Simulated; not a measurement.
KCl (zincblende), relaxed with r2SCAN in a PAW code: it is cubic, F-43m (No. 216); conventional cell a = 7.015 Å, 43.14 Å³ an atom. Around K lie 4 Cl at 3.04 Å; around Cl lie 4 K at 3.04 Å. The primitive cell holds 2 atoms in 86.29 Å³. Simulation only: spin-unpolarised, and no claim that this is the phase found in nature.

Computed values: HSE06 (4×4×4) gives a least gap of 6.02 eV, with the direct gap within 0.05 eV of it. r2SCAN's ε∞ is 1.87. On the PBEsol cell (Ω = 83.80 Å³ for two atoms) PBEsol gives ω_TO = 151.0 cm⁻¹, Z* = ±1.043 and ε∞ = 1.951.

(1) What is the density?

(2) At what wavelength does absorption set in by HSE06, excitons left aside?

(3) What refractive index and reflectivity at normal incidence follow, below the gap and above the phonons?

(4) Work out the longitudinal frequency.

(5) What static dielectric constant follows from Lyddane-Sachs-Teller, and how strong is the polar coupling 1/ε∞ − 1/ε⁰?

Results:

(1) The cell holds 1 K, 1 Cl: M = 1×39.098 + 1×35.450 = 74.55 u in V = 86.29 Å³. ρ = 1.66054 × M/V = 1.66054 × 74.55/86.29 = 1.435 g/cm³, for the static r2SCAN lattice.

(2) λ = 1239.84 eV nm/E: 206 nm for the least gap. That lies in the ultraviolet, so by this gap the crystal is transparent to visible light.

(3) n = √1.87 = 1.367; R = ((n − 1)/(n + 1))² = (0.367/2.367)² = 2.4 % a face.

(4) ω_LO² − ω_TO² = 4π Z*² e²/(ε∞ μ Ω), with μ = 39.10×35.45/74.55 = 18.593 u and e² = 14.400 eV Å; √(eV/(u Å²)) is 521.47 cm⁻¹. That gives 1.76e+04 cm⁻², so ω_LO = √(151.0² + 1.76e+04) = 201.0 cm⁻¹; the program prints 201.0.

(5) ε⁰ = ε∞ (ω_LO/ω_TO)² = 1.951 × (201.0/151.0)² = 3.46 (the run: 3.46). 1/ε∞ − 1/ε⁰ = 0.5126 − 0.2892 = 0.2234, the factor that enters the Fröhlich constant.

The meshes of the hybrids are coarse, so their gaps aren't converged to the digits shown.

Timing: 8 timed runs behind this took 2 to 40 s of wall time each (median 9.7 s), on 2 threads of Arm Neoverse V1. For example: PBE band structure (2 atoms), 3.2 s; PBEsol relaxation (2 atoms), 5 s; PBE relaxation (2 atoms), 5.8 s; r2SCAN relaxation (2 atoms), 14 s; PBEsol phonon run, 16 s; HSE06 single point (2 atoms), 40 s. The times give a sense of scale, and aren't a controlled comparison. The hosts were shared, so the times are rough. The program was a development build.
